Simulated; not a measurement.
Theory: DFT PBE, scalar-relativistic, plane waves, PAW. All cells share a 420 eV cutoff and Γ-centred k meshes spaced about 0.3 Å⁻¹ or finer (0.25 for metals, 2π included). No spin polarisation in the final relaxations.

Each of these unrelaxed guesses is relaxed in cell and atoms within its symmetry. A guess keeps its type if space group and coordination stay and the shape of the cell changes little (axis ratios within about 15 %, angles within 6°); the volume may change.

1. Hf4N

Space group P-3m1 (No. 164). a = 3.150 Å, b = 3.150 Å, c = 9.850 Å, α = 90.00°, β = 90.00°, γ = 120.00°
```csv
atom,site,symmetry,x,y,z
Hf,2d,3m.,0.6667,0.3333,0.8750
Hf,2d,3m.,0.6667,0.3333,0.3750
N,1a,-3m.,0.0000,0.0000,0.0000
```

2. In2SiS

Space group P-4m2 (No. 115). a = 3.930 Å, b = 3.930 Å, c = 5.550 Å, α = 90.00°, β = 90.00°, γ = 90.00°
```json
{"atom": "In", "site": "2g", "symmetry": "2mm.", "x": "0.5000", "y": "0.0000", "z": "0.7300"}
{"atom": "Si", "site": "1a", "symmetry": "-4m2", "x": "0.0000", "y": "0.0000", "z": "0.0000"}
{"atom": "S", "site": "1c", "symmetry": "-4m2", "x": "0.5000", "y": "0.5000", "z": "0.5000"}
```

3. Li4SiN2

Space group C2/m (No. 12). a = 11.523 Å, b = 2.637 Å, c = 4.787 Å, α = 90.00°, β = 110.80°, γ = 90.00°
```
atom  site  symmetry       x       y       z
  Li    4i         m  0.1238  0.5000  0.9652
  Li    4i         m  0.1520  0.0000  0.4901
  Si    2d       2/m  0.0000  0.5000  0.5000
   N    4i         m  0.2452  0.0000  0.1933
```

Question: Which guesses survive the relaxation?

Answer: Guesses 1 and 2 keep their type.

```tsv
guess	kept	start group	end group	V start (Å³/atom)	V end	b/a and c/a, end over start	nearest neighbours start	nearest neighbours end
1	yes	P-3m1	P-3m1	16.9	18.4	1.00, 1.02	Hf 3/12, N 6	Hf 3/12, N 6
2	yes	P-4m2	P-4m2	21.4	28.1	1.00, 0.92	In 4, S 4, Si 4	In 4, S 4, Si 4
3	no	C2/m	C2/m	9.7	12.1	1.48, 1.33	Li 4/5, N 6, Si 6	Li 3, N 1, Si 2
```

Neighbours count within 15 % of an atom's shortest distance; end groups are read at 0.02 Å (0.05 Å in metals).

These runs have no spin–orbit coupling, which can matter for Hf. A magnetic state wasn't ruled out in cells without spin, among them Hf4N P-3m1. With atoms moved at random, Li4SiN2 C2/m (by 115 meV/atom) fell into a lower structure. Without a clear test, and held by symmetry: Hf4N P-3m1 and In2SiS P-4m2.

In counts of neighbours, a slash parts the counts of unlike sites.

Timing: 6 of the runs behind this (PBE cell relaxation; inputs of 4 to 7 atoms) took 7.5 to 52 s of wall time each (median 31 s), on one thread of various AMD EPYC and Intel Xeon processors. Launch command: `dft run input.yaml --threads 1 --pin off --max-ram 2560MiB --backend cpu --events-out ev --progress --plain --runs-dir out`. The hosts were shared, and the program was a development build.
